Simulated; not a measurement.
# The perfect armchair graphene nanoribbon (N = 14, H edges)

Aim: is the armchair graphene nanoribbon (N = 14, H edges) a metal or a semiconductor?

Method: DFT PBE, plane waves, PAW; relaxation of a wire's period, in the first sound run; inputs show where later runs differ.

## Step 1: Set-up

The cell holds 32 atoms: 28 C and 4 H. Its edges and angles: a = 24.840 Å, b = 7.000 Å, c = 4.260 Å, α = 90.0°, β = 90.0°, γ = 90.0°. Vacuum lies along a and b. The structure's axis is c.

## Step 2: Relaxation of atoms and period

Band widths follow the bond lengths, so the wire is relaxed first. The atoms and the third cell vector are free; the box across stays fixed as vacuum. A Fermi-Dirac smearing is set since the result may be a metal. The pressure printed is a third of the stress's trace over the whole box, vacuum included; only the stress along the axis is relaxed.

Contents of input.yaml:

```yaml
crystal:
  lattice:
    - [24.84, 0.0, 0.0]
    - [0.0, 7.0, 0.0]
    - [0.0, 0.0, 4.26]
  atoms:
    - { symbol: C, position: [0.178206408, 0.5, 0.0] }
    - { symbol: C, position: [0.277220585, 0.5, 0.0] }
    - { symbol: C, position: [0.376234761, 0.5, 0.0] }
    - { symbol: C, position: [0.475248938, 0.5, 0.0] }
    - { symbol: C, position: [0.574263115, 0.5, 0.0] }
    - { symbol: C, position: [0.673277291, 0.5, 0.0] }
    - { symbol: C, position: [0.772291468, 0.5, 0.0] }
    - { symbol: C, position: [0.178206408, 0.5, 0.333333333] }
    - { symbol: C, position: [0.277220585, 0.5, 0.333333333] }
    - { symbol: C, position: [0.376234761, 0.5, 0.333333333] }
    - { symbol: C, position: [0.475248938, 0.5, 0.333333333] }
    - { symbol: C, position: [0.574263115, 0.5, 0.333333333] }
    - { symbol: C, position: [0.673277291, 0.5, 0.333333333] }
    - { symbol: C, position: [0.772291468, 0.5, 0.333333333] }
    - { symbol: H, position: [0.859103193, 0.5, 0.374413146] }
    - { symbol: H, position: [0.140901771, 0.5, 0.458920188] }
    - { symbol: C, position: [0.227713497, 0.5, 0.5] }
    - { symbol: C, position: [0.326727673, 0.5, 0.5] }
    - { symbol: C, position: [0.42574185, 0.5, 0.5] }
    - { symbol: C, position: [0.524756026, 0.5, 0.5] }
    - { symbol: C, position: [0.623770203, 0.5, 0.5] }
    - { symbol: C, position: [0.72278438, 0.5, 0.5] }
    - { symbol: C, position: [0.821798556, 0.5, 0.5] }
    - { symbol: C, position: [0.227713497, 0.5, 0.833333333] }
    - { symbol: C, position: [0.326727673, 0.5, 0.833333333] }
    - { symbol: C, position: [0.42574185, 0.5, 0.833333333] }
    - { symbol: C, position: [0.524756026, 0.5, 0.833333333] }
    - { symbol: C, position: [0.623770203, 0.5, 0.833333333] }
    - { symbol: C, position: [0.72278438, 0.5, 0.833333333] }
    - { symbol: C, position: [0.821798556, 0.5, 0.833333333] }
    - { symbol: H, position: [0.140901771, 0.5, 0.874413146] }
    - { symbol: H, position: [0.859103193, 0.5, 0.958920188] }
kpoints:
  mp_grid: { grid: [1, 1, 19] }
scf:
  occupations: { method: fermi_dirac, width: 0.05 }
hamiltonian:
  xc: pbe
relax:
  cell: { fix: [a, b, alpha, beta, gamma] }
  max_steps: 45
  f_tol: 0.03
```

On the command line:

```bash
dft run input.yaml --threads 4 --pin off --max-ram 16384MiB --backend cpu --events-out ev --progress --plain --runs-dir out
```

Numbers of over 12 decimals in the logs are rounded to 6 here.

The log of the run:

```text
Engine: dft, aarch64-unknown-linux-gnu
Pseudopotentials: kind: paw
Pseudopotential: C, paw, valence charge 4, recommended cutoff 420 eV (normal), C.paw
Pseudopotential: H, paw, valence charge 1, recommended cutoff 420 eV (normal), H.paw
Functional definition: PBE
  parameter kappa = 0.804
  parameter beta = 0.066725
  exchange = pbe_x(kappa = kappa, mu = beta*pi^2/3)
  correlation = pbe_c(beta = beta)
Crystal: 32 atoms, lattice volume = 740.729 Å³
Basis set: ecut = 420 eV, 14479 PW (Γ), exchange–correlation on 360×96×60 points (8 copies of the dense FFT grid, shifted against one another)
Bands: 90, of which v1, the nominal top of the filled ones, is band 58 counted from 1 (57 counted from 0)
Symmetry: 8 space group operations
Space group: Pmma (ITA 51), of the structure as read, at distance tolerance 9.0e-5 Å
k-points: 10 of 19
Non-local potential: C, projectors of the file, l = 0: 2, l = 1: 2, l = 2: 1
Non-local potential: H, projectors of the file, l = 0: 2, l = 1: 1
PAW form: soft (Blöchl's): semilocal exchange-correlation on the pseudo side does not see the compensation charge
PAW one-centre angular grid: C, 110 points (default); XC on 64 Gauss nodes
PAW one-centre angular grid: H, 110 points (default); XC on 64 Gauss nodes
Initial density: superposition of atomic densities (neutral atoms: chi_scale 0, normalization atom), corrected by the library's trained network
Initial wavefunctions: pseudopotential atomic-orbital guess
Functional: x = pbe(κ = 0.804, μ = 0.219515), c = pbe(β = 0.066725)
SCF iter   1: F=—  HF=-7089.367905 eV  |F-HF|=—  |Δ(HF+E_count)|=         —  Δρ=2.57e-3  dr2=1.51e-1  ethr=1.77e-3  ⟨swp⟩=10.0  Hψ=5232  notcnv=0  defer=177
preconditioner: auto → LDOS  [insulator: Δε(μ)=0.138 eV  Ē_g=14.463 eV  σ=0.050 eV  W_gap=0.60  n_scr=116 (ndim 8)  ℏωp=14.7 eV  f_vac=0.584  D(μ)=0.68/eV (n_scr^D=2)  ε∞_Penn≈2.0  β→1.0]
SCF iter   2: F=—  HF=-7089.392873 eV  |F-HF|=—  |Δ(HF+E_count)|=   2.50e-2  Δρ=2.72e-3  dr2=2.42e-1  ethr=1.30e-4  ⟨swp⟩=3.2  Hψ=1774  notcnv=0  defer=245
SCF iter   3: F=—  HF=-7089.345434 eV  |F-HF|=—  |Δ(HF+E_count)|=   4.74e-2  Δρ=1.21e-3  dr2=2.95e-2  ethr=1.30e-4  ⟨swp⟩=2.6  Hψ=1272  notcnv=0  defer=245
SCF iter   4: F=—  HF=-7089.338431 eV  |F-HF|=—  |Δ(HF+E_count)|=   7.00e-3  Δρ=2.81e-4  dr2=1.12e-3  ethr=2.54e-5  ⟨swp⟩=2.4  Hψ=1271  notcnv=0  defer=245
SCF iter   5: F=—  HF=-7089.338241 eV  |F-HF|=—  |Δ(HF+E_count)|=   1.90e-4  Δρ=6.63e-5  dr2=3.63e-5  ethr=9.66e-7  ⟨swp⟩=2.0  Hψ=1234  notcnv=0  defer=245
SCF iter   6: F=—  HF=-7089.338496 eV  |F-HF|=—  |Δ(HF+E_count)|=   2.55e-4  Δρ=2.43e-5  dr2=6.48e-6  ethr=3.13e-8  ⟨swp⟩=2.0  Hψ=1336  notcnv=0  defer=245
SCF iter   7: F=—  HF=-7089.338504 eV  |F-HF|=—  |Δ(HF+E_count)|=   8.22e-6  Δρ=7.37e-6  dr2=2.14e-7  ethr=5.59e-9  ⟨swp⟩=2.0  Hψ=1082  notcnv=0  defer=245
SCF iter   8: F=-7089.338505 eV  HF=-7089.338505 eV  |F-HF|=2.00e-8  |Δ(HF+E_count)|=   8.24e-7  Δρ=2.41e-6  dr2=2.05e-8  ethr=8.62e-11  ⟨swp⟩=4.2  Hψ=2678  notcnv=0
SCF 1 converged in 8 iterations: F = -7089.338505 eV  dr2 = 2.05e-8
  greatest PAW one-centre occupation: 0.674 electrons in one spin orbital (limit 2), on the C atom at site 28 (counted from 0), in its partial waves of l = 0
relax step   1: F+E_penalty+E_count = -7089.33850481 eV  Δ(F+E_penalty+E_count) = +0.000e0 eV  max|allowed force component| = 2.398e0 eV/Å  Δτ_max = 0.0000 Å  P = +0.715 GPa  Ω = 740.729 Å³  fix = [a, b, alpha, beta, gamma]  reactions: a +0.878, b +0.115 GPa  (8 SCF iters, dr2 threshold 1.00e-7 eV, accepted)
Crystal: 32 atoms, lattice volume = 744.354 Å³
Basis set: ecut = 420 eV, 14563 PW (Γ), exchange–correlation on 360×96×60 points (8 copies of the dense FFT grid, shifted against one another)
Initial density: handed on by an earlier stage of this run
Initial wavefunctions: those handed on with the density
iter 1 solved again at ethr=7.01e-5 eV; its pass at ethr=3.10e-3 eV (dr2=8.14e-2 eV) is discarded
SCF iter   1: F=—  HF=-7089.556620 eV  |F-HF|=—  |Δ(HF+E_count)|=         —  Δρ=3.76e-3  dr2=8.29e-2  ethr=7.01e-5  ⟨swp⟩=6.1  Hψ=3872  notcnv=0  defer=2
preconditioner: auto → LDOS  [insulator: Δε(μ)=0.133 eV  Ē_g=14.131 eV  σ=0.050 eV  W_gap=0.58  n_scr=116 (ndim 8)  ℏωp=14.7 eV  f_vac=0.588  D(μ)=0.70/eV (n_scr^D=2)  ε∞_Penn≈2.1  β→1.0]
SCF iter   2: F=—  HF=-7089.561446 eV  |F-HF|=—  |Δ(HF+E_count)|=   4.83e-3  Δρ=2.52e-3  dr2=8.97e-2  ethr=7.01e-5  ⟨swp⟩=3.5  Hψ=2134  notcnv=0  defer=23
SCF iter   3: F=—  HF=-7089.536466 eV  |F-HF|=—  |Δ(HF+E_count)|=   2.50e-2  Δρ=5.25e-4  dr2=3.82e-3  ethr=7.01e-5  ⟨swp⟩=2.0  Hψ=1514  notcnv=0  defer=121
SCF iter   4: F=—  HF=-7089.535895 eV  |F-HF|=—  |Δ(HF+E_count)|=   5.71e-4  Δρ=2.26e-4  dr2=6.66e-4  ethr=3.30e-6  ⟨swp⟩=2.0  Hψ=1349  notcnv=0  defer=121
SCF iter   5: F=—  HF=-7089.535946 eV  |F-HF|=—  |Δ(HF+E_count)|=   5.07e-5  Δρ=5.48e-5  dr2=1.22e-5  ethr=5.74e-7  ⟨swp⟩=2.0  Hψ=1225  notcnv=0  defer=137
SCF iter   6: F=-7089.535948 eV  HF=-7089.535949 eV  |F-HF|=7.64e-7  |Δ(HF+E_count)|=   2.74e-6  Δρ=1.55e-5  dr2=1.69e-6  ethr=2.76e-9  ⟨swp⟩=5.0  Hψ=2982  notcnv=0
SCF 2 converged in 6 iterations: F = -7089.535948 eV  dr2 = 1.69e-6
  greatest PAW one-centre occupation: 0.676 electrons in one spin orbital (limit 2), on the C atom at site 22 (counted from 0), in its partial waves of l = 0
relax step   2: F+E_penalty+E_count = -7089.53594807 eV  Δ(F+E_penalty+E_count) = -1.974e-1 eV  max|allowed force component| = 7.357e-1 eV/Å  Δτ_max = 0.0443 Å  P = +0.228 GPa  Ω = 744.354 Å³  energy of the carried Pulay correction = -4.347e-3 eV  fix = [a, b, alpha, beta, gamma]  reactions: a +0.413, b +0.109 GPa  (6 SCF iters, dr2 threshold 3.20e-6 eV, accepted)
Crystal: 32 atoms, lattice volume = 745.082 Å³
Basis set: ecut = 420 eV, 14579 PW (Γ), exchange–correlation on 360×96×60 points (8 copies of the dense FFT grid, shifted against one another)
iter 1 solved again at ethr=1.25e-5 eV; its pass at ethr=3.10e-3 eV (dr2=1.45e-2 eV) is discarded
SCF iter   1: F=—  HF=-7089.556331 eV  |F-HF|=—  |Δ(HF+E_count)|=         —  Δρ=1.73e-3  dr2=1.45e-2  ethr=1.25e-5  ⟨swp⟩=3.1  Hψ=3486  notcnv=0
preconditioner: auto → LDOS  [insulator: Δε(μ)=0.147 eV  Ē_g=14.130 eV  σ=0.050 eV  W_gap=0.62  n_scr=116 (ndim 8)  ℏωp=14.7 eV  f_vac=0.586  D(μ)=0.64/eV (n_scr^D=2)  ε∞_Penn≈2.1  β→1.0]
SCF iter   2: F=—  HF=-7089.556476 eV  |F-HF|=—  |Δ(HF+E_count)|=   1.45e-4  Δρ=9.28e-4  dr2=1.49e-2  ethr=1.25e-5  ⟨swp⟩=2.9  Hψ=1927  notcnv=0
SCF iter   3: F=—  HF=-7089.553063 eV  |F-HF|=—  |Δ(HF+E_count)|=   3.41e-3  Δρ=3.44e-4  dr2=2.01e-3  ethr=1.25e-5  ⟨swp⟩=2.2  Hψ=1632  notcnv=0  defer=14
[...]
Initial wavefunctions: pseudopotential atomic-orbital guess (no wavefunctions were taken with the density)
iter 1 solved again at ethr=5.05e-7 eV; its pass at ethr=3.10e-3 eV (dr2=5.86e-4 eV) is discarded
SCF iter   1: F=—  HF=-7089.557106 eV  |F-HF|=—  |Δ(HF+E_count)|=         —  Δρ=3.75e-5  dr2=7.52e-7  ethr=5.05e-7  ⟨swp⟩=14.5  Hψ=11284  notcnv=0  defer=26
eigensolver tolerance schedule: the retry pair's looser diagonalisation over-reported the residual by 777.51 of it (diagonalisation noise at 0.15 of the residual, at the tolerance the schedule requests for it); recorded, not acted on — ethr = c·dr2/N_el stays at c = 1.0e-1
preconditioner: auto → LDOS  [insulator: Δε(μ)=0.140 eV  Ē_g=14.141 eV  σ=0.050 eV  W_gap=0.61  n_scr=116 (ndim 8)  ℏωp=14.7 eV  f_vac=0.586  D(μ)=0.67/eV (n_scr^D=2)  ε∞_Penn≈2.1  β→1.0]
SCF iter   2: F=—  HF=-7089.558059 eV  |F-HF|=—  |Δ(HF+E_count)|=   9.53e-4  Δρ=3.50e-6  dr2=1.22e-7  ethr=6.49e-10  ⟨swp⟩=3.2  Hψ=2107  notcnv=0  defer=45
SCF iter   3: F=—  HF=-7089.558058 eV  |F-HF|=—  |Δ(HF+E_count)|=   7.75e-8  Δρ=3.01e-6  dr2=1.41e-7  ethr=1.05e-10  ⟨swp⟩=2.9  Hψ=1666  notcnv=0  defer=45
SCF iter   4: F=—  HF=-7089.558059 eV  |F-HF|=—  |Δ(HF+E_count)|=   5.98e-8  Δρ=1.09e-6  dr2=1.40e-8  ethr=1.05e-10  ⟨swp⟩=2.0  Hψ=1059  notcnv=0  defer=45
SCF iter   5: F=—  HF=-7089.558059 eV  |F-HF|=—  |Δ(HF+E_count)|=   6.71e-9  Δρ=2.65e-7  dr2=7.75e-10  ethr=1.21e-11  ⟨swp⟩=2.0  Hψ=1126  notcnv=0  defer=45
SCF iter   6: F=-7089.558059 eV  HF=-7089.558059 eV  |F-HF|=2.91e-11  |Δ(HF+E_count)|=   5.36e-9  Δρ=5.72e-8  dr2=3.24e-11  ethr=1.00e-12  ⟨swp⟩=5.0  Hψ=2873  notcnv=0
SCF 5 converged in 6 iterations: F = -7089.558059 eV  dr2 = 3.24e-11
relax step   5: F+E_penalty+E_count = -7089.55805852 eV  Δ(F+E_penalty+E_count) = -5.128e-3 eV  max|allowed force component| = 9.565e-3 eV/Å  Δτ_max = 0.0000 Å  P = +0.043 GPa  Ω = 745.182 Å³  fix = [a, b, alpha, beta, gamma]  reactions: a -0.006, b +0.131 GPa  stress off target by 4.01e-3 GPa on what of the cell is left free  SCF on the basis re-selected at this cell (its energy is not comparable with the rows above)  (6 SCF iters)
basis re-selected at this cell: Δ(F+E_penalty+E_count) = -5.128e-3 eV, ΔP = +0.009 GPa vs the last step (what re-selecting the basis moved, of the pressure what is left beyond the Pulay correction that the steps carried, after the strain that the cell walked since its last selection, with what the two solves' SCF thresholds leave and, on support functions, any second-order correction that the steps lacked; it is no m [...]
SCF converged after 6 iterations
Free energy (F): -7089.558059 eV
Harris-Foulkes:  -7089.558059 eV  (|F-HF|=2.91e-11)
Internal energy: -7089.552787 eV  (E = F + TS)
E sigma→0 (E₀):  -7089.555423 eV
Entropy (-TS):   -0.005271 eV (-0.165 meV/atom)
Fermi energy:    -0.210581 eV
--- Per-component energies (eV) ---
  E_band       = -1067.916953
  E_kinetic    = 2595.182854
  E_local      = -25893.445481  (includes V_loc(G=0)·N_el)
  E_nonlocal   = 771.236690
  E_hartree    = 11679.634249
  E_xc         = -1377.769979
  E_vxc        = -1707.097469  (∫ρ·V_xc dr)
  E_paw        = -2783.707957  (= ΣΔE_a)
  E_vpaw       = -193.056566  (= ΣTr[D̂ρ^β])
  E_aug_tail   = -0.005340  (compensation charges beyond the density's cutoff)
  E_ewald      = 7919.322176
  E_smearing   = -0.005271  (= −TS)
  E_closure    = 0.000000  (closes the sum)
  Σ components = -7089.558059   (vs F -7089.558059, Δ=0.00e0)
--- Forces (eV/Å), atoms counted from 1 ---
  atom   1  C     -0.00421347     0.00000000     0.00956467
  atom   2  C     -0.00439137     0.00000000    -0.00340420
  atom   3  C      0.00053916     0.00000000    -0.00435700
  atom   4  C      0.00127113     0.00000000    -0.00083018
  atom   5  C      0.00197662    -0.00000000    -0.00641807
  atom   6  C     -0.00318116     0.00000000     0.00075855
  atom   7  C     -0.00220204     0.00000000    -0.00870422
  atom   8  C     -0.00421347     0.00000000    -0.00956467
  atom   9  C     -0.00439137     0.00000000     0.00340420
  atom  10  C      0.00053916    -0.00000000     0.00435700
  atom  11  C      0.00127113     0.00000000     0.00083018
  atom  12  C      0.00197662    -0.00000000     0.00641807
  atom  13  C     -0.00318116     0.00000000    -0.00075855
  atom  14  C     -0.00220204    -0.00000000     0.00870422
  atom  15  H     -0.00434857     0.00000000    -0.00274402
  atom  16  H      0.00434857     0.00000000     0.00274402
  atom  17  C      0.00220204     0.00000000    -0.00870422
  atom  18  C      0.00318116     0.00000000     0.00075855
  atom  19  C     -0.00197662    -0.00000000    -0.00641807
  atom  20  C     -0.00127113     0.00000000    -0.00083018
  atom  21  C     -0.00053916     0.00000000    -0.00435700
  atom  22  C      0.00439137     0.00000000    -0.00340420
  atom  23  C      0.00421347     0.00000000     0.00956467
  atom  24  C      0.00220204     0.00000000     0.00870422
  atom  25  C      0.00318116     0.00000000    -0.00075855
  atom  26  C     -0.00197662    -0.00000000     0.00641807
  atom  27  C     -0.00127113     0.00000000     0.00083018
  atom  28  C     -0.00053916    -0.00000000     0.00435700
  atom  29  C      0.00439137     0.00000000     0.00340420
  atom  30  C      0.00421347     0.00000000    -0.00956467
  atom  31  H      0.00434857     0.00000000    -0.00274402
  atom  32  H     -0.00434857     0.00000000     0.00274402
  max |Σ_I F_I| component: 4.77e-18 eV/Å
--- Stress (GPa, compression-positive) ---
       -0.006057       0.000000       0.000000
        0.000000       0.131128       0.000000
        0.000000       0.000000       0.004013
  P = ⅓ Tr σ = 0.0430 GPa (0.430 kbar)
--- Relaxed structure (4 steps of the walk, 4 accepted, 1 SCFs on fresh bases) ---
  F+E_penalty+E_count = -7089.55805852 eV   max|allowed force component| = 9.565e-3 eV/Å   (the final SCF, on the basis selected at the relaxed cell)
  cell:  # Å, volume = 745.1823 Å³
    - [24.84, 0.0, 0.0]
    - [0.0, 7.0, 0.0]
    - [0.0, 0.0, 4.285613]
  atoms:
    - { symbol: C, position: [0.178473, 0.500000, 0.00686633] }
    - { symbol: C, position: [0.276548, 0.500000, -0.000143614] }
    - { symbol: C, position: [0.375955, 0.500000, -7.10812077853324e-5] }
    - { symbol: C, position: [0.475193, 0.500000, 0.000232979] }
    - { symbol: C, position: [0.574461, 0.500000, 5.67125946760415e-5] }
    - { symbol: C, position: [0.673630, 0.500000, 0.000663787] }
    - { symbol: C, position: [0.773003, 0.500000, -0.00096809] }
    - { symbol: C, position: [0.178473, 0.500000, 0.326467] }
    - { symbol: C, position: [0.276548, 0.500000, 0.333477] }
    - { symbol: C, position: [0.375955, 0.500000, 0.333404] }
    - { symbol: C, position: [0.475193, 0.500000, 0.333100] }
    - { symbol: C, position: [0.574461, 0.500000, 0.333277] }
    - { symbol: C, position: [0.673630, 0.500000, 0.332670] }
    - { symbol: C, position: [0.773003, 0.500000, 0.334301] }
    - { symbol: H, position: [0.860090, 0.500000, 0.386778] }
    - { symbol: H, position: [0.139910, 0.500000, 0.446555] }
    - { symbol: C, position: [0.226997, 0.500000, 0.499032] }
    - { symbol: C, position: [0.326370, 0.500000, 0.500664] }
    - { symbol: C, position: [0.425539, 0.500000, 0.500057] }
    - { symbol: C, position: [0.524807, 0.500000, 0.500233] }
    - { symbol: C, position: [0.624045, 0.500000, 0.499929] }
    - { symbol: C, position: [0.723452, 0.500000, 0.499856] }
    - { symbol: C, position: [0.821527, 0.500000, 0.506866] }
    - { symbol: C, position: [0.226997, 0.500000, 0.834301] }
    - { symbol: C, position: [0.326370, 0.500000, 0.832670] }
    - { symbol: C, position: [0.425539, 0.500000, 0.833277] }
    - { symbol: C, position: [0.524807, 0.500000, 0.833100] }
    - { symbol: C, position: [0.624045, 0.500000, 0.833404] }
    - { symbol: C, position: [0.723452, 0.500000, 0.833477] }
    - { symbol: C, position: [0.821527, 0.500000, 0.826467] }
    - { symbol: H, position: [0.139910, 0.500000, 0.886778] }
    - { symbol: H, position: [0.860090, 0.500000, 0.946555] }
```

Wall time 47 s (4 threads of Arm Neoverse V2, shared host); peak memory 2 GiB.

Relaxation path:

| step | energy less that of the first step (eV) | largest force component (eV/Å) | pressure (GPa) | volume (Å³) |
| --- | --- | --- | --- | --- |
| 1 | 0.0000 | 2.3980 | 0.71 | 740.73 |
| 2 | -0.1974 | 0.7357 | 0.23 | 744.35 |
| 3 | -0.2143 | 0.0534 | 0.06 | 745.08 |
| 4 | -0.2144 | 0.0099 | 0.03 | 745.18 |
| 5* | -0.2196 | 0.0096 | 0.04 | 745.18 |

Relaxation steps marked * repeat the geometry before them on a plane-wave basis chosen anew for their cell, so energy and pressure can jump there.

Forces are held to the 8 operations that the run works with; a distortion that breaks them can't arise in this run.

| cell as run | before | after | change |
| --- | --- | --- | --- |
| c (Å) | 4.260 | 4.286 | +0.6 % |

The atoms that moved most (Å, along periodic axes as changes of fractional coordinates times the final cell, across vacuum about the mean position):

| atom | dx | dy | dz | length |
| --- | --- | --- | --- | --- |
| H32 | 0.025 | 0.000 | -0.053 | 0.058 |
| H15 | 0.025 | 0.000 | 0.053 | 0.058 |
| H16 | -0.025 | 0.000 | -0.053 | 0.058 |
| H31 | -0.025 | 0.000 | 0.053 | 0.058 |
| C1 | 0.007 | 0.000 | 0.029 | 0.030 |
| C8 | 0.007 | 0.000 | -0.029 | 0.030 |
| C23 | -0.007 | 0.000 | 0.029 | 0.030 |
| C30 | -0.007 | 0.000 | -0.029 | 0.030 |

Numbers from this step:

```yaml
energy_at_zero_smearing: -7089.5554 eV
cell_length_along_the_wire: 4.286 Å
```

The cell's length comes to 4.286 Å with spin left out.

[end of part 1 of 3]

[Logs are printed without paths, hosts, clocks, repeated set-up lines and the standing remarks that a program may print on its own settings, such as how far it seeks lower states.]

[Hosts, paths, dates, database ids (printed as entryN), source tags and the programs' standing remarks are cut or masked in the printed files.]
